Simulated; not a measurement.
# TaO2 (R-3m): a series of runs

Runs on TaO2. Level: PBE. Tasks: single point.

All numbers are computed with an electronic-structure code; they aren't measurements. Logs are shortened: lines on timing, memory, paths and dates and some standing lists are left out, and cuts for length are marked.

## 1. The cell of the first run

Symmetry: R-3m, No. 166, trigonal system. Conventional cell: a = 2.975 Å, b = 2.975 Å, c = 14.035 Å, α = 90.00°, β = 90.00°, γ = 120.00°. Ta (site symmetry -3m) has 6 O at 2.05 Å as nearest neighbours. O (site symmetry 3m) has 3 Ta at 2.05 Å as nearest neighbours.

The cell was built by a generator and needn't be a form met in nature.

## 2. Single point, PBE (strained by -2 %)

Input file input.yaml:

```yaml
crystal:
  lattice:
    - [1.4876694, 0.8589014, 4.67847]
    - [-1.4876694, 0.8589014, 4.67847]
    - [0.0, -1.7178126, 4.67847]
  atoms:
    - { symbol: Ta, position: [0.5, 0.5, 0.5] }
    - { symbol: O, position: [0.75389, 0.75389, 0.75389] }
    - { symbol: O, position: [0.24611, 0.24611, 0.24611] }
hamiltonian:
  xc: pbe
  pseudopotentials: { kind: paw }
kpoints:
  mp_grid: { grid: [10, 10, 10] }
scf:
  occupations: { method: fermi_dirac, width: 0.05 }
output:
  forces: true
  stress: true
  eigenvalues: true
```

Potentials or basis: built-in PAW.

Run with:

```
$ dft run input.yaml --threads 2 --pin off --max-ram 5632MiB --backend cpu --events-out ev --progress --plain --runs-dir out
```

The log of the run:

```text
Warning: crystal.lattice misses the space group found at crystal.symmetry.tolerance 1.0e-5 in a digit that the deck types, which is why this is a warning: making the lattice exact moves one of its numbers by a whole unit of that number's last typed decimal, or more. The operation that it misses by the most changes a squared length by the fraction 3.56e-6. The run uses the lattice that is a stretch of the typed one, with no rotation, onto the one that keeps every operation to a double's rounding (on a very oblique basis the stretch itself rounds by more); the deck's lattice vector that moved farthest moved by 2.87e-6 Å. To run the lattice as typed, set crystal.symmetry.tolerance under 3.56e-6, the least fraction by which an operation that the lattice misses changes a squared length (the same key also sets how far an atom may lie from its image, so lowering it can lose operations that the atoms keep only within it), or set crystal.symmetry.detect: false (a key that needs symmetry detection or time reversal refuses this as the deck is read). crystal.lattice made exact, in Å and degrees: [[1.4876679607630352, 0.8589038642771436, 4.678470299859496], [-1.4876679607630352, 0.8589038642771436, 4.678470299859496], [0.0, -1.717812628556658, 4.678469400283572]]. Pasted over the deck's crystal.lattice, beside positions in fractional coordinates, it runs the same cell (given as lengths and angles, that cell in the form's own orientation, a rigid turn of the misfit's size from the one run here, for which a checkpoint.post_process_only pass over this run's state can be refused: where this run relaxes nothing, give such a pass this deck's own crystal.lattice, as typed; behind a relaxation, as crystal.lattice, the state's own cell, identity.cell in its checkpoint.json), and a matrix so pasted ends this notice, except on a very skew basis of the lattice, where the rounding of the pasted numbers themselves can read as a misfit: the cell is then moved again, and that move is told again. The lattice as run is in this notice's lattice.as_run_ang field (Run.prep()["deck_notices"] in Python, the deck_notice line of an events file, deck_notices of dft run --dry-run=json, or deck_notices in record.json in the deck's checkpoint.write directory).
Warning: RAYON_NUM_THREADS=2 ignored (pool sized by the plan → 2); use --threads N
basis.fft_grid_basis auto: the FFT boxes are laid along the combinations [[1, 0, -1], [0, 1, -1], [0, 0, 1]] of the cell's own vectors, 2.975, 2.975 and 4.984 Å long. The dense box has 20×20×36 points. Along the cell's own vectors, as sized, it would have 36×36×36, 3.24 times as many. Of the 12 symmetry operations that the crystal satisfies within crystal.symmetry.tolerance (time reversal apart; of a slab, those that keep its plane) the dense box along the cell's own vectors carries 12, and the one as laid loses 8 of those. basis.fft_grid_basis: typed keeps the cell's own vectors: state it where this run's energies or levels are differenced outside the engine with another run's, or held beside a run that keeps those vectors.
Engine: dft, x86_64-unknown-linux-gnu
Pseudopotentials: kind: paw
Pseudopotential: Ta, paw, valence charge 13, recommended cutoff 420 eV (normal), Ta.paw
Pseudopotential: O, paw, valence charge 6, recommended cutoff 420 eV (normal), O.paw
Functional definition: PBE
  parameter kappa = 0.804
  parameter beta = 0.06672455060314922
  exchange = pbe_x(kappa = kappa, mu = beta*pi^2/3)
  correlation = pbe_c(beta = beta)
Crystal: 3 atoms, lattice volume = 35.868 Å³
Basis set: ecut = 420 eV, 675 PW (Γ), FFT grids on a1−a3, a2−a3, a3, exchange–correlation on 40×40×72 points (8 copies of the dense FFT grid, shifted against one another)
Bands: 17, of which v1, the nominal top of the filled ones, is band 13 counted from 1 (12 counted from 0)
Symmetry: 12 space group operations
Space group: R-3m (ITA 166), of the structure as read, at distance tolerance 3.3e-5 Å
k-points: 116 of 1000
Non-local potential: Ta, projectors of the file, l = 0: 3, l = 1: 2, l = 2: 2, l = 3: 1
Non-local potential: O, projectors of the file, l = 0: 2, l = 1: 2, l = 2: 1
PAW form: soft (Blöchl's): semilocal exchange-correlation on the pseudo side does not see the compensation charge
PAW one-centre angular grid: Ta, 590 points (default); XC on 64 Gauss nodes
PAW one-centre angular grid: O, 110 points (default); XC on 64 Gauss nodes
Initial density: superposition of atomic densities (neutral atoms: chi_scale 0, normalization atom), corrected by the library's trained network
Initial wavefunctions: pseudopotential atomic-orbital guess
Functional: x = pbe(κ = 0.804, μ = 0.2195149727645171), c = pbe(β = 0.06672455060314922)
SCF iter   1: F=—  HF=-11068.966485 eV  |F-HF|=—  |Δ(HF+E_count)|=         —  Δρ=8.50e-3  dr2=1.70e-2  ethr=1.77e-3  ⟨swp⟩=6.0  Hψ=10700  notcnv=0
preconditioner: auto → LDOS  [metal: Δε(μ)=0.041 eV  Ē_g=12.590 eV  σ=0.050 eV  W_gap=0.20  n_scr=8 (ndim 8)  ℏωp=25.6 eV  f_vac=0.065  D(μ)=1.78/eV (n_scr^D=16)  β→1.0]
SCF iter   2: F=—  HF=-11068.965065 eV  |F-HF|=—  |Δ(HF+E_count)|=   1.42e-3  Δρ=4.55e-3  dr2=4.08e-3  ethr=6.82e-5  ⟨swp⟩=2.0  Hψ=4270  notcnv=0
SCF iter   3: F=—  HF=-11068.963701 eV  |F-HF|=—  |Δ(HF+E_count)|=   1.36e-3  Δρ=6.37e-4  dr2=1.47e-4  ethr=1.63e-5  ⟨swp⟩=2.0  Hψ=3324  notcnv=0
SCF iter   4: F=—  HF=-11068.963714 eV  |F-HF|=—  |Δ(HF+E_count)|=   1.33e-5  Δρ=1.30e-4  dr2=6.28e-6  ethr=5.86e-7  ⟨swp⟩=2.0  Hψ=2675  notcnv=0
SCF iter   5: F=—  HF=-11068.963741 eV  |F-HF|=—  |Δ(HF+E_count)|=   2.63e-5  Δρ=2.04e-5  dr2=1.28e-7  ethr=2.51e-8  ⟨swp⟩=2.3  Hψ=2914  notcnv=0
SCF iter   6: F=-11068.963741 eV  HF=-11068.963741 eV  |F-HF|=2.32e-9  |Δ(HF+E_count)|=   2.70e-8  Δρ=5.07e-6  dr2=7.97e-9  ethr=4.00e-10  ⟨swp⟩=5.7  Hψ=8165  notcnv=0
SCF 1 converged in 6 iterations: F = -11068.963741 eV  dr2 = 7.97e-9
SCF converged after 6 iterations
Free energy (F): -11068.963741 eV
Harris-Foulkes:  -11068.963741 eV  (|F-HF|=2.32e-9)
Internal energy: -11068.948978 eV  (E = F + TS)
E sigma→0 (E₀):  -11068.956359 eV
Entropy (-TS):   -0.014763 eV (-4.921 meV/atom)
Fermi energy:    13.259188 eV
--- Per-component energies (eV) ---
  E_band       = -183.515911
  E_kinetic    = 719.906784
  E_local      = -1652.584343  (includes V_loc(G=0)·N_el)
  E_nonlocal   = 110.719801
  E_hartree    = 608.363799
  E_xc         = -366.792119
  E_vxc        = -393.334607  (∫ρ·V_xc dr)
  E_paw        = -8713.286483  (= ΣΔE_a)
  E_vpaw       = -184.954998  (= ΣTr[D̂ρ^β])
  E_aug_tail   = 0.005135  (compensation charges beyond the density's cutoff)
  E_ewald      = -1775.281550
  E_smearing   = -0.014763  (= −TS)
  E_closure    = 0.000000  (closes the sum)
  Σ components = -11068.963741   (vs F -11068.963741, Δ=0.00e0)
--- Forces (eV/Å), atoms counted from 1 ---
  atom   1  Ta     0.00000000     0.00000000    -0.00000000
  atom   2  O      0.00000000     0.00000024    -0.68461936
  atom   3  O      0.00000000    -0.00000024     0.68461936
  max |Σ_I F_I| component: 2.31e-18 eV/Å
--- Stress (GPa, compression-positive) ---
       16.993604       0.000000       0.000000
        0.000000      16.993604       0.000002
        0.000000       0.000002      11.180419
  P = ⅓ Tr σ = 15.0559 GPa (150.559 kbar)
--- Band table (eV; the first three rows and the last of 116) ---
  k-point 0: bands = ["-56.5568", "-23.2072", "-22.7958", "-22.7958", "-8.3644", "-6.1774", "4.4495", "5.7021", "5.7021", "9.1292", "9.1292", "9.3364", "13.4379", "13.4379", "15.1081", "16.0812", "18.7927"]
  k-point 1: bands = ["-56.5501", "-23.1836", "-22.9080", "-22.8175", "-8.1810", "-6.2986", "4.6686", "5.7063", "5.8299", "8.5401", "8.9279", "9.3672", "13.4013", "13.7502", "15.1131", "16.6011", "18.4846"]
  k-point 2: bands = ["-56.5325", "-23.1959", "-23.1163", "-22.8739", "-7.7346", "-6.5714", "5.0973", "5.9449", "6.1140", "7.3044", "8.5707", "9.3076", "13.2513", "14.4729", "15.2185", "17.3596", "18.8850"]
  k-point 115: bands = ["-56.5568", "-23.2122", "-22.7959", "-22.7959", "-8.1554", "-6.4602", "5.5463", "5.7527", "5.7527", "7.6766", "9.0283", "9.0283", "13.4869", "13.4869", "14.8344", "17.7696", "18.7598"]
```

Wall time 1.1 s (2 threads of Intel Xeon 6975P-C (Granite Rapids), shared host); peak memory 0.4 GiB.

Results:

- Free energy: -11068.9637 eV
- Pressure: 15.1 GPa
- Largest force: 0.685 eV/Å
- Band gap on the k mesh: none (metal or under the smearing width)

Forces on the atoms (eV/Å):
```
Ta   0.000  0.000  0.000
O    0.000  0.000 -0.685
O    0.000  0.000  0.685
```

Caveat: the pressure holds a Pulay correction of +0.7 GPa for the finite cutoff; an odd number of electrons without spin polarisation forces a metal; a magnetic or distorted state may lie lower. Spin-orbit coupling is left out, which matters for the levels of Ta.

## 3. Single point, PBE (strained by -1 %)

Changes to input.yaml since step 2:

```diff
@@ -2,5 +2,5 @@
   lattice:
-    - [1.4876694, 0.8589014, 4.67847]
-    - [-1.4876694, 0.8589014, 4.67847]
-    - [0.0, -1.7178126, 4.67847]
+    - [1.5028497, 0.8676657, 4.67847]
+    - [-1.5028497, 0.8676657, 4.67847]
+    - [0.0, -1.7353413, 4.67847]
   atoms:
```

Potentials or basis: built-in PAW.

Run with:

```
$ dft run input.yaml --threads 2 --pin off --max-ram 5632MiB --backend cpu --events-out ev --progress --plain --runs-dir out
```

Run time: 1.1 s. Hardware: 2 threads of Intel Xeon 6975P-C (Granite Rapids), shared host; peak memory 0.4 GiB.

Results (log left out):

```yaml
Free_energy: -11069.0248 eV
Pressure: 8.9 GPa
Largest_force: 0.322 eV/Å
Band_gap_on_the_k_mesh: none (metal or under the smearing width)
```

Forces on the atoms (eV/Å):
```
Ta   0.000  0.000  0.000
O    0.000  0.000 -0.322
O    0.000  0.000  0.322
```

Stress tensor (GPa, compression positive):
```
9.73 0.00 0.00
0.00 9.73 0.00
0.00 0.00 7.13
```

Levels at points of the mesh, in eV from the Fermi level:
| k point | band 11 | band 12 | band 13 | band 14 | band 15 | band 16 |
| --- | --- | --- | --- | --- | --- | --- |
| (0.00, 0.00, 0.00) | -4.11 | -3.85 | 0.14 | 0.14 | 1.85 | 2.64 |
| (0.00, 0.00, -0.50) | -4.67 | -4.60 | -0.45 | 2.63 | 2.90 | 5.71 |
| (0.00, -0.50, -0.50) | -4.82 | -4.47 | -1.06 | 2.67 | 2.91 | 5.94 |
| (-0.50, -0.50, -0.50) | -4.21 | -4.21 | 0.19 | 0.19 | 1.50 | 4.38 |

Caveat: the pressure holds a Pulay correction of +0.7 GPa for the finite cutoff; an odd number of electrons without spin polarisation forces a metal; a magnetic or distorted state may lie lower. The run has no spin-orbit coupling, so splittings on Ta are missing.

## 4. Single point, PBE (strained by +1 %)

Changes to input.yaml since step 3:

```diff
@@ -2,5 +2,5 @@
   lattice:
-    - [1.5028497, 0.8676657, 4.67847]
-    - [-1.5028497, 0.8676657, 4.67847]
-    - [0.0, -1.7353413, 4.67847]
+    - [1.5332103, 0.8851943, 4.67847]
+    - [-1.5332103, 0.8851943, 4.67847]
+    - [0.0, -1.7703987, 4.67847]
   atoms:
@@ -20 +20,5 @@
   eigenvalues: true
+  write_density: true
+  write_potential: true
+  elf: true
+  volumetric_format: npy
```

Potentials or basis: built-in PAW.

Run with:

```
$ dft run input.yaml --threads 2 --pin off --max-ram 5632MiB --backend cpu --events-out ev --progress --plain --runs-dir out
```

The log of the run:

```text
Warning: crystal.lattice misses the space group found at crystal.symmetry.tolerance 1.0e-5 in a digit that the deck types, which is why this is a warning: making the lattice exact moves one of its numbers by a whole unit of that number's last typed decimal, or more. The operation that it misses by the most changes a squared length by the fraction 3.58e-6. The run uses the lattice that is a stretch of the typed one, with no rotation, onto the one that keeps every operation to a double's rounding (on a very oblique basis the stretch itself rounds by more); the deck's lattice vector that moved farthest moved by 2.96e-6 Å. To run the lattice as typed, set crystal.symmetry.tolerance under 3.57e-6, the least fraction by which an operation that the lattice misses changes a squared length (the same key also sets how far an atom may lie from its image, so lowering it can lose operations that the atoms keep only within it), or set crystal.symmetry.detect: false (a key that needs symmetry detection or time reversal refuses this as the deck is read). crystal.lattice made exact, in Å and degrees: [[1.5332088167047604, 0.8851968397141963, 4.678470318499243], [-1.5332088167047604, 0.8851968397141963, 4.678470318499243], [0.0, -1.770398729430835, 4.67846936300424]]. Pasted over the deck's crystal.lattice, beside positions in fractional coordinates, it runs the same cell (given as lengths and angles, that cell in the form's own orientation, a rigid turn of the misfit's size from the one run here, for which a checkpoint.post_process_only pass over this run's state can be refused: where this run relaxes nothing, give such a pass this deck's own crystal.lattice, as typed; behind a relaxation, as crystal.lattice, the state's own cell, identity.cell in its checkpoint.json), and a matrix so pasted ends this notice, except on a very skew basis of the lattice, where the rounding of the pasted numbers themselves can read as a misfit: the cell is then moved again, and that move is told again. The lattice as run is in this notice's lattice.as_run_ang field (Run.prep()["deck_notices"] in Python, the deck_notice line of an events file, deck_notices of dft run --dry-run=json, or deck_notices in record.json in the deck's checkpoint.write directory).
Warning: RAYON_NUM_THREADS=2 ignored (pool sized by the plan → 2); use --threads N
basis.fft_grid_basis auto: the FFT boxes are laid along the combinations [[1, -1, 0], [0, 1, 0], [0, -1, 1]] of the cell's own vectors, 3.066, 5.002 and 3.066 Å long. The dense box has 24×36×24 points. Along the cell's own vectors, as sized, it would have 36×36×36, 2.25 times as many. Of the 12 symmetry operations that the crystal satisfies within crystal.symmetry.tolerance (time reversal apart; of a slab, those that keep its plane) the dense box along the cell's own vectors carries 12, and the one as laid loses 8 of those. basis.fft_grid_basis: typed keeps the cell's own vectors: state it where this run's energies or levels are differenced outside the engine with another run's, or held beside a run that keeps those vectors. Those combinations have planes normal to reciprocal vector 3, as the cell's own vectors have. Each planar average written beside output.write_density, output.write_potential has a row for each plane of the box: 24. The volumetric files lie along those combinations, not along the cell's own vectors: a cube or XSF file states them, and fields.json those of NumPy files.
[... 9 set-up lines as earlier in the session ...]
Crystal: 3 atoms, lattice volume = 38.098 Å³
Basis set: ecut = 420 eV, 729 PW (Γ), FFT grids on a1−a2, a2, −a2+a3, exchange–correlation on 48×72×48 points (8 copies of the dense FFT grid, shifted against one another)
Bands: 17, of which v1, the nominal top of the filled ones, is band 13 counted from 1 (12 counted from 0)
[... 1 set-up line as earlier in the session ...]
[... 21 lines left out ...]
Harris-Foulkes:  -11069.055128 eV  (|F-HF|=1.12e-8)
Internal energy: -11069.035032 eV  (E = F + TS)
E sigma→0 (E₀):  -11069.045080 eV
Entropy (-TS):   -0.020096 eV (-6.699 meV/atom)
Fermi energy:    12.324774 eV
--- Per-component energies (eV) ---
  E_band       = -203.975773
  E_kinetic    = 714.219179
  E_local      = -1665.342934  (includes V_loc(G=0)·N_el)
  E_nonlocal   = 109.526439
  E_hartree    = 606.289397
  E_xc         = -365.283052
  E_vxc        = -391.316623  (∫ρ·V_xc dr)
  E_paw        = -8712.186831  (= ΣΔE_a)
  E_vpaw       = -183.643483  (= ΣTr[D̂ρ^β])
  E_aug_tail   = 0.005108  (compensation charges beyond the density's cutoff)
  E_ewald      = -1756.262339
  E_smearing   = -0.020096  (= −TS)
  E_closure    = -0.000000  (closes the sum)
  Σ components = -11069.055128   (vs F -11069.055128, Δ=0.00e0)
--- Forces (eV/Å), atoms counted from 1 ---
  atom   1  Ta     0.00000000     0.00000000     0.00000000
  atom   2  O      0.00000000    -0.00000012     0.33145985
  atom   3  O      0.00000000     0.00000012    -0.33145985
  max |Σ_I F_I| component: 4.63e-18 eV/Å
--- Stress (GPa, compression-positive) ---
       -2.778314       0.000000       0.000000
        0.000000      -2.778314      -0.000001
        0.000000      -0.000001       0.139635
  P = ⅓ Tr σ = -1.8057 GPa (-18.057 kbar)
--- Band table (eV; the first three rows and the last of 116) ---
  k-point 0: bands = ["-57.6823", "-24.2232", "-23.9449", "-23.9449", "-8.9038", "-6.9678", "3.9749", "5.0316", "5.0316", "8.2767", "8.2767", "8.6160", "12.3998", "12.3998", "14.1254", "14.6834", "17.4436"]
  k-point 1: bands = ["-57.6779", "-24.2067", "-24.0257", "-23.9609", "-8.7508", "-7.0659", "4.1686", "5.0533", "5.1471", "7.7321", "8.0920", "8.6140", "12.3927", "12.6816", "14.1329", "15.1712", "17.1568"]
  k-point 2: bands = ["-57.6664", "-24.2339", "-24.1605", "-24.0025", "-8.3714", "-7.2902", "4.5542", "5.2878", "5.4114", "6.6044", "7.7532", "8.5119", "12.3094", "13.3289", "14.1747", "15.9540", "17.4345"]
  k-point 115: bands = ["-57.6824", "-24.2273", "-23.9450", "-23.9450", "-8.6979", "-7.2369", "5.0369", "5.0877", "5.0877", "7.0259", "8.1680", "8.1680", "12.4484", "12.4484", "13.6600", "16.4801", "17.4104"]
```

rho_z.tsv:

```text
# z_ang	rho[e/angstrom^3]
# format = dft-planar-average/11
# lattice	1.533208817	0.885196840	4.678470318
# lattice	-1.533208817	0.885196840	4.678470318
# lattice	0.000000000	-1.770398729	4.678469363
# sites	3
# site	73	0.000000000	-0.000002525	7.017705000
# site	8	0.000000000	-0.000003807	10.581155245
# site	8	0.000000000	-0.000001243	3.454254755
0.000000	3.078406e-1
0.208427	3.259617e-1
0.416853	3.778192e-1
0.625280	4.555846e-1
0.833706	5.482767e-1
1.042133	6.456297e-1
[... 16 lines left out ...]
4.585385	3.778192e-1
4.793812	3.259617e-1
```

v_z.tsv:

```text
# z_ang	v_es[eV]	v_tot[eV]
# format = dft-planar-average/11
# xc	pbe
# density_cutoff_ev	1680
# datasets	Ta=:simpson_from_first_knot:soft	O=:simpson_from_first_knot:soft
# lattice	1.533208817	0.885196840	4.678470318
# lattice	-1.533208817	0.885196840	4.678470318
# lattice	0.000000000	-1.770398729	4.678469363
# sites	3
# site	73	0.000000000	-0.000002525	7.017705000
# site	8	0.000000000	-0.000003807	10.581155245
# site	8	0.000000000	-0.000001243	3.454254755
0.000000	1.176109e1	2.569889e0
0.208427	1.128555e1	2.051206e0
0.416853	1.016447e1	8.001855e-1
0.625280	8.766865e0	-8.303349e-1
0.833706	7.201390e0	-2.752376e0
1.042133	5.640091e0	-4.779187e0
[... 16 lines left out ...]
4.585385	1.016447e1	8.001855e-1
4.793812	1.128555e1	2.051206e0
```

Run time: 1.9 s. Hardware: 2 threads of Intel Xeon 6975P-C (Granite Rapids), shared host; peak memory 0.39 GiB.

Results:

* Free energy: -11069.0551 eV
* Pressure: -1.8 GPa
* Largest force: 0.331 eV/Å
* Band gap on the k mesh: none (metal or under the smearing width)

Forces in eV/Å, atoms in the order of the input:
```
Ta   0.000  0.000  0.000
O    0.000  0.000  0.331
O    0.000  0.000 -0.331
```

Caveat: the pressure holds a Pulay correction of +0.7 GPa for the finite cutoff; an odd number of electrons without spin polarisation forces a metal; a magnetic or distorted state may lie lower. Spin-orbit coupling is left out, which matters for the levels of Ta.

## 5. The runs side by side

```csv
cell,gap on the mesh (eV),pressure (GPa),largest force (eV/Å)
strained by -2 %,none,15.1,0.68
strained by -1 %,none,8.9,0.32
strained by +1 %,none,-1.8,0.33
```

Alike in all rows: task single point; level PBE; potentials or basis built-in PAW; no spin polarisation; k mesh 10 × 10 × 10; cutoff (eV) 420; smearing fermi-dirac 0.05 eV.

Caveats: an odd number of electrons without spin polarisation forces a metal; a magnetic or distorted state may lie lower.

Absolute energies hang on the potentials; compare differences alone.
